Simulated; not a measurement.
input.yaml

```yaml
crystal:
  lattice:
    - [3.8467218843, 0.0, 0.0]
    - [-1.9233609422, 3.3313588731, 0.0]
    - [0.0, 0.0, 12.4962256958]
  atoms:
    - { symbol: Na, position: [0.0, 0.0, 1.0] }
    - { symbol: Na, position: [0.0, 0.0, 0.5] }
    - { symbol: Na, position: [0.3333333333, 0.6666666667, 0.25] }
    - { symbol: Na, position: [0.6666666667, 0.3333333333, 0.75] }
hamiltonian:
  xc: pbe
  pseudopotentials:
    kind: paw
    paw:
      Na: "pseudopotentials/Na.paw"
basis:
  ecutwfc: 420
  fft_grid_basis: typed
kpoints:
  mp_grid: { grid: [11, 11, 3], shift: [0, 0, 0] }
magnetization:
  spin_polarized: false
scf:
  occupations: { method: fermi_dirac, width: 0.1 }
  lower_state_search: "off"
output:
  stress: true
```

and its output:

```
Engine: dft, x86_64-unknown-linux-gnu
Pseudopotentials: kind: paw
Pseudopotential: Na, paw, valence charge 9, recommended cutoff 420 eV (normal) 
Functional definition: PBE
  parameter kappa = 0.804
  parameter beta = 0.06672455060314922
  exchange = pbe_x(kappa = kappa, mu = beta*pi^2/3)
  correlation = pbe_c(beta = beta)
Crystal: 4 atoms, lattice volume = 160.137 Å³
Basis set: ecut = 420 eV, 3089 PW (Γ)
Bands: 22, of which v1, the nominal top of the filled ones, is band 18 counted from 1 (17 counted from 0)
Symmetry: 24 space group operations
Space group: P63/mmc (ITA 194), of the structure as read, at distance tolerance 5.4e-5 Å
k-points: 32 of 363
Non-local potential: Na, projectors of the file, l = 0: 3, l = 1: 2, l = 2: 1
PAW form: soft (Blöchl's): semilocal exchange-correlation on the pseudo side does not see the compensation charge
PAW one-centre angular grid: Na, 110 points (default); XC on 64 Gauss nodes
Initial density: superposition of atomic densities (neutral atoms: chi_scale 0, normalization atom), corrected by the library's trained network
Initial wavefunctions: pseudopotential atomic-orbital guess
Functional: x = pbe(κ = 0.804, μ = 0.2195149727645171), c = pbe(β = 0.06672455060314922)
SCF iter   1: F=—  HF=-5945.674030 eV  |F-HF|=—  |Δ(HF+E_count)|=         —  Δρ=5.56e-4  dr2=2.56e-4  ethr=1.77e-3  ⟨swp⟩=4.7  Hψ=2841  notcnv=0
SCF iter   2: F=—  HF=-5945.672557 eV  |F-HF|=—  |Δ(HF+E_count)|=   1.47e-3  Δρ=2.11e-4  dr2=6.71e-5  ethr=7.12e-7  ⟨swp⟩=2.2  Hψ=1527  notcnv=0
SCF iter   3: F=—  HF=-5945.672628 eV  |F-HF|=—  |Δ(HF+E_count)|=   7.09e-5  Δρ=1.10e-4  dr2=3.07e-5  ethr=1.86e-7  ⟨swp⟩=2.2  Hψ=1181  notcnv=0
SCF iter   4: F=—  HF=-5945.672664 eV  |F-HF|=—  |Δ(HF+E_count)|=   3.56e-5  Δρ=4.89e-5  dr2=5.13e-6  ethr=8.53e-8  ⟨swp⟩=2.9  Hψ=1176  notcnv=0
iter 5 did not close the SCF: its close was put off for the readings that it lacked (scf_convergence_deferred on its scf_iter line)
SCF iter   5: F=-5945.672665 eV  HF=-5945.672665 eV  |F-HF|=6.70e-8  |Δ(HF+E_count)|=   1.30e-6  Δρ=7.12e-6  dr2=8.94e-8  ethr=1.43e-8  ⟨swp⟩=2.9  Hψ=1338  notcnv=0
SCF iter   6: F=-5945.672665 eV  HF=-5945.672665 eV  |F-HF|=8.74e-9  |Δ(HF+E_count)|=   2.02e-8  Δρ=3.42e-6  dr2=1.07e-8  ethr=2.48e-10  ⟨swp⟩=2.0  Hψ=2620  notcnv=0
SCF 1 converged in 6 iterations: F = -5945.672665 eV  dr2 = 1.07e-8
SCF converged after 6 iterations
Free energy (F): -5945.672665 eV
Harris-Foulkes:  -5945.672665 eV  (|F-HF|=8.74e-9)
Internal energy: -5945.599162 eV  (E = F + TS)
E sigma→0 (E₀):  -5945.635914 eV
Entropy (-TS):   -0.073503 eV (-18.376 meV/atom)
Fermi energy:    1.435231 eV
--- Per-component energies (eV) ---
  E_band       = -977.309702
  E_kinetic    = 480.023697
  E_local      = -5860.201746  (includes V_loc(G=0)·N_el)
  E_nonlocal   = 460.229728
  E_hartree    = 2149.445675
  E_xc         = -152.946598
  E_vxc        = -196.500367  (∫ρ·V_xc dr)
  E_paw        = -1052.668293  (= ΣΔE_a)
  E_vpaw       = -159.757845  (= ΣTr[D̂ρ^β])
  E_aug_tail   = -0.000133  (compensation charges beyond the density's cutoff)
  E_ewald      = -1969.481491
  E_smearing   = -0.073503  (= −TS)
  E_closure    = -0.000000  (closes the sum)
  Σ components = -5945.672665   (vs F -5945.672665, Δ=0.00e0)
--- Stress (GPa, compression-positive) ---
       -0.554851      -0.000000       0.000000
        0.000000      -0.554851       0.000000
        0.000000       0.000000      -0.380298
  P = ⅓ Tr σ = -0.4967 GPa (-4.967 kbar)
```

Command:

```sh
dft run input.yaml --threads 1 --pin off --max-ram 3584MiB --backend cpu --events-out ev --progress --plain --runs-dir out
```

On 1 thread of Intel(R) Xeon(R) Platinum 8259CL CPU @ 2.50GHz (Skylake/Cascade Lake) (shared host) this took about 5.1 s of wall time and 5 s of CPU time.
